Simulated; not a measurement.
**Relaxing HfTe3**

Computed with an electronic-structure code, DFT PBE, scalar-relativistic, plane waves, PAW. Cutoff 420 eV, Γ-centred k mesh, Gaussian smearing, no spin polarisation in the final step.

The start puts HfTe3 on the BiF3 (D0_3) structure type (Fm-3m, No. 225), with Hf in place of Bi, Te in place of F, at a guessed volume.

```xyz
4
Lattice="0.0000 4.0293 4.0293 4.0293 0.0000 4.0293 4.0293 4.0293 0.0000" Properties=species:S:1:pos:R:3 pbc="T T T"
Hf    0.0000    0.0000    0.0000
Te    4.0293    4.0293    4.0293
Te    2.0147    2.0147    2.0147
Te    6.0440    6.0440    6.0440
```

Cell and atoms relax at zero pressure; the relaxation can't lower the symmetry of the start. After a coarse first stage the cell is made exact in the group found at 0.06 Å.

Energies over the elements count from the elements' standard structures at the same level, with no empirical corrections.

Question: Describe the relaxed structure.

Answer: It keeps Fm-3m (No. 225). The result has the BiF3 (D0_3) structure. Conventional cell: a = 7.420 Å. Around Hf lie 8 Te at 3.21 Å and 6 Te at 3.71 Å; Te on Wyckoff site b (1 atom of the primitive cell) has 8 Te at 3.21 Å and 6 Hf at 3.71 Å; Te on Wyckoff site c (2 atoms of the primitive cell) has 4 Hf at 3.21 Å, 4 Te at 3.21 Å and 6 Te at 3.71 Å.

```
Hf Te
1.0
     0.00000    3.71009    3.71009
     3.71009    0.00000    3.71009
     3.71009    3.71009    0.00000
Hf Te
1 3
Direct
  0.00000 0.00000 0.00000
  0.50000 0.50000 0.50000
  0.25000 0.25000 0.25000
  0.75000 0.75000 0.75000
```

Question: What are its volume, energy, density and gap?

Answer: The volume per atom is 25.53 Å³, the density is 9.13 g/cm³ and the energy over the elements is 0.01 eV/atom. The gap on the 12×12×12 mesh is 0 eV (a metal).

The final run used a 12×12×12 mesh on its 4-atom cell and 0.10 eV smearing. The k mesh leaves about 4 meV/atom of noise in metals. Spin–orbit coupling is left out. A structure relaxed within its symmetry needn't be a true minimum.

Cost: 3 runs of about 0.74 core-minutes in all, on Intel Xeon 6975P-C (Granite Rapids) (shared hosts).